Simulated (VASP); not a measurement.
# BN: GW band gap, scheme by scheme

BN, R3m (no. 160), 2 atoms in the cell. PBE, GW; PAW potentials N_GW, B_GW (PBE set).

| GW scheme | Iterations | Frequency points | Quasiparticle gap on the mesh (eV) | Gap of the starting point on the mesh (eV) | Quasiparticle gap at the zone centre (eV) | Starting gap at the zone centre (eV) | Correction of the gap between the band edges on the mesh (eV) |
|---|---|---|---|---|---|---|---|
| G0W0 low-scaling | 1 | 12 | 6.48 | 4.84 | 7.90 | 6.46 | 1.64 |
| G0W0 | 1 | 48 | 6.56 | 4.84 | 8.01 | 6.46 | 1.72 |
| evGW | 4 | 48 | 7.39 | 4.84 | 8.87 | 6.46 | 2.55 |
| QSGW | 5 | 48 | 7.69 | 4.84 | 9.20 | 6.46 | 2.85 |

Limits: the gaps are those between levels on the mesh, so a band edge that lies off it isn't seen; rows 3, 4: the gap still moves in the last iteration.

## Input of the first row

INCAR.step1:
```
SYSTEM = BN
PREC = Accurate
ENCUT = 500
ISMEAR = 0
SIGMA = 0.05
LASPH = .TRUE.
LREAL = .FALSE.
GGA = PE
ALGO = Normal
EDIFF = 1E-8
NELM = 150
LWAVE = .TRUE.
LCHARG = .FALSE.
KPAR = 4
```

INCAR.step2, as INCAR.step1 but for:
```
- ALGO = Normal
- NELM = 150
+ ALGO = Exact
+ NELM = 1
+ ISTART = 1
+ NBANDS = 120
+ LOPTICS = .TRUE.
```

INCAR.step3:
```
SYSTEM = BN
PREC = Accurate
ENCUT = 500
ISMEAR = 0
SIGMA = 0.05
LASPH = .TRUE.
LREAL = .FALSE.
GGA = PE
ALGO = G0W0R
NBANDS = 120
NBANDSGW = 8
ENCUTGW = 200
NOMEGA = 12
PRECFOCK = Fast
ISTART = 1
LWAVE = .FALSE.
LCHARG = .FALSE.
MAXMEM = 1800
LFOCKSTD = .TRUE.
```

KPOINTS:
```
k-points
0
Gamma
  4 4 4
```

POSCAR:
```
BN
1.0
    1.2511217832      0.7223354983      3.3729344033
   -1.2511217832      0.7223354983      3.3729344033
    0.0000000000     -1.4446709966      3.3729344033
N B
1 1
Direct
    0.6672382000      0.6672382000      0.6672382000
    0.0003288000      0.0003288000      0.0003288000
```

Commands (each step's output is kept before the next begins):
```
cat potpaw_PBE.64/N_GW/POTCAR potpaw_PBE.64/B_GW/POTCAR > POTCAR
cp INCAR.step1 INCAR
mpirun -np 4 vasp_std > vasp.out
cp INCAR.step2 INCAR
mpirun -np 4 vasp_std > vasp.out
cp INCAR.step3 INCAR
mpirun -np 4 vasp_std > vasp.out
```

Changes of the last row against the first:
```
(step 3)
- ALGO = G0W0R
- NBANDSGW = 8
- NOMEGA = 12
- MAXMEM = 1800
- LFOCKSTD = True
+ ALGO = QPGW
+ NBANDSGW = 14
+ NOMEGA = 48
+ NELMGW = 5
+ LOPTICS = True
+ LPEAD = True
+ KPAR = 4
```

VASP 6.6.1 took 308 s on 4 cores (Intel Xeon 6975P-C (Granite Rapids)), a shared host.
